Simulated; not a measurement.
BeCdO2, ordered on the wurtzite lattice (P3m1) with 4 atoms a cell, relaxed with r2SCAN, was run in a plane-wave code under altered settings. All numbers are computed, without spin polarisation but where a row says otherwise.

```
Be Cd O
1.0
     3.05030    0.00000    0.00000
    -1.52515    2.64164    0.00000
     0.00000    0.00000    5.44214
Be Cd O
1 1 2
Cartesian
  0.0000 1.7611 0.0795
  1.5251 0.8805 2.8392
  0.0000 1.7611 1.6251
  1.5251 0.8805 4.9800
```

The base run's other keys:
```yaml
kpoints:
  mp_grid: { grid: [6, 6, 2] }
hamiltonian:
  xc: hse06
scf:
  occupations: { method: fixed }
  n_extra_bands: 5
```

It takes 20 iterations with 859 plane waves at 420 eV and 14 k points, and leaves a mean stress of -0.53 GPa. The gap over this mesh is 2.265 eV. It ran on 4 threads of Arm Neoverse V2, on a shared host.

Outcomes, with energy and stress as changes against the base:
```csv
setting,outcome,ΔF (meV/atom),Δ mean stress (GPa),gap on the mesh (eV),iterations,wall time
"PBE hybrid, exx coeff 0.4, unscreened",converged,–,-2.8,4.354,22,8.9 s
scf.exx.ecutfock_ratio: 2,converged,+0.3,0.0,2.265,20,8.2 s
"PBE hybrid, exx coeff 1.5, omega 0.3 1/Å",refused,–,–,–,–,0.01 s
"kpoints.mp_grid.grid: [3, 3, 3]",converged,+18.9,+0.3,2.275,19,4.6 s
```
A dash marks a value that wasn't obtained or can't be compared. Stress is positive in compression. The base took 8.7 s. The base's mesh is coarse for a hybrid, so its own values aren't converged.

- PBE hybrid, exx coeff 0.4, unscreened. That is 40 % exact exchange, at all ranges, against HSE06's 25 % screened at 0.208 1/Å. The mean stress moves by -2.8 GPa and the gap on the mesh by +2.089 eV (to 4.354). Totals of different functionals aren't comparable.
- PBE hybrid, exx coeff 1.5, omega 0.3 1/Å. The input is refused before any iteration. Error: invalid value for `hamiltonian.xc.exx.coeff`: must be finite and in (0, 1]; got 1.5
- kpoints.mp_grid.grid: [3, 3, 3]. The free energy moves by +18.9 meV an atom, the mean stress by +0.3 GPa and the gap on the mesh by +0.010 eV (to 2.275). The mesh is too coarse.

Within 1 meV an atom, 0.1 GPa and 0.005 eV of the base stay: scf.exx.ecutfock_ratio: 2.

The runs are scalar-relativistic, without spin-orbit coupling.

The program warns that its thresholds are loose for a hybrid's stress.

The meshes of the hybrids are coarse, so their gaps aren't converged to the digits shown.
